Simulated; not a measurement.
# Na3Sb: a relaxation

The task: find the equilibrium cell of Na3Sb.

Method: DFT PBE, scalar-relativistic, plane waves, PAW.

Symmetry: P6_3/mmc, No. 194, hexagonal system. Conventional cell: a = 5.355 Å, b = 5.355 Å, c = 9.496 Å, α = 90.00°, β = 90.00°, γ = 120.00°. Na (site symmetry -6m2) is surrounded by 3 Sb at 3.09 Å and 6 Na at 3.47 Å. Na (site symmetry 3m) has 4 Sb at 3.16 to 3.47 Å and 7 Na at 3.17 to 3.47 Å as nearest neighbours. Sb (site symmetry -6m2) has 11 Na at 3.09 to 3.47 Å as nearest neighbours.

Structure file:

```cif
data_structure
_symmetry_space_group_name_H-M 'P6_3/mmc'
_symmetry_Int_Tables_number 194
_cell_length_a 5.3550
_cell_length_b 5.3550
_cell_length_c 9.4960
_cell_angle_alpha 90.000
_cell_angle_beta 90.000
_cell_angle_gamma 120.000
_cell_volume 235.83
loop_
_atom_site_label
_atom_site_type_symbol
_atom_site_symmetry_multiplicity
_atom_site_Wyckoff_symbol
_atom_site_fract_x
_atom_site_fract_y
_atom_site_fract_z
_atom_site_occupancy
Na1 Na 2 b 0.00000 0.00000 0.25000 1
Na2 Na 4 f 0.33333 0.66667 0.58300 1
Sb1 Sb 2 c 0.33333 0.66667 0.25000 1
```

Source of the structure: the Crystallography Open Database.

| quantity | value |
| --- | --- |
| relaxed cell | a = 5.369 Å, b = 5.369 Å, c = 9.553 Å, α = 90.00°, β = 90.00°, γ = 120.00° |
| space group (0.01 Å) | P6_3/mmc (No. 194) |
| volume | 29.81 Å³/atom |
| formation energy (elements from runs with the same settings, not shown) | -0.44 eV/atom |
| gap on the mesh | 0.39 eV |

Relaxation raised the volume by 1.1 %. PBE usually gives cells somewhat too large. A measured lattice constant a of Na3Sb is 5.355 Å (a printed reference work (data compilation)); the calculated 5.369 Å misses it by +0.3 %. Against the measured lattice constant c of Na3Sb, 9.515 Å (a printed reference work (data compilation)), the calculated 9.553 Å is off by +0.4 %. That is the cell relaxed with PBE, without thermal expansion or zero-point motion. A gap from this kind of functional tends to be too small. Spin-orbit coupling is left out, which matters for the bands of Sb.

Q: Write the input and the launch command of the relaxation that these results rest on.

The input that was run (others would do too):

input.yaml

```yaml
crystal:
  lattice:
    - [5.3550017159, 0.0, 0.0]
    - [-2.677500858, 4.6375675233, 0.0]
    - [0.0, 0.0, 9.496]
  atoms:
    - { symbol: Na, position: [0.0, 0.0, 0.25] }
    - { symbol: Na, position: [0.0, 0.0, 0.75] }
    - { symbol: Na, position: [0.3333333333, 0.6666666667, 0.583] }
    - { symbol: Na, position: [0.6666666667, 0.3333333333, 0.083] }
    - { symbol: Na, position: [0.3333333333, 0.6666666667, 0.917] }
    - { symbol: Na, position: [0.6666666667, 0.3333333333, 0.417] }
    - { symbol: Sb, position: [0.3333333333, 0.6666666667, 0.25] }
    - { symbol: Sb, position: [0.6666666667, 0.3333333333, 0.75] }
basis:
  ecutwfc: 420
kpoints:
  mp_grid: { grid: [9, 9, 4] }
hamiltonian:
  xc: pbe
scf:
  occupations: { method: gaussian, width: 0.02 }
output:
  forces: true
  stress: true
  eigenvalues: true
  write_density: true
  write_potential: true
  elf: true
  volumetric_format: npy
relax:
  adjacent_minimum: "off"
  f_tol: 0.005
  max_steps: 80
  cell: { stress_tol: 0.05 }
```

Run with:

```console
dft run input.yaml --threads 4 --pin off --max-ram 9216MiB --backend cpu --events-out ev --progress --plain --runs-dir out
```

Wall time of the runs with 8 atoms in the input: PBE single point, 3.1 s on 4 threads of Intel Xeon Platinum 8488C (Sapphire Rapids); PBE cell relaxation, 9.9 s on 4 threads (processor not recorded). Each time covers all that its run computed. Some hosts were shared, so the times are rough. The program was a development build.
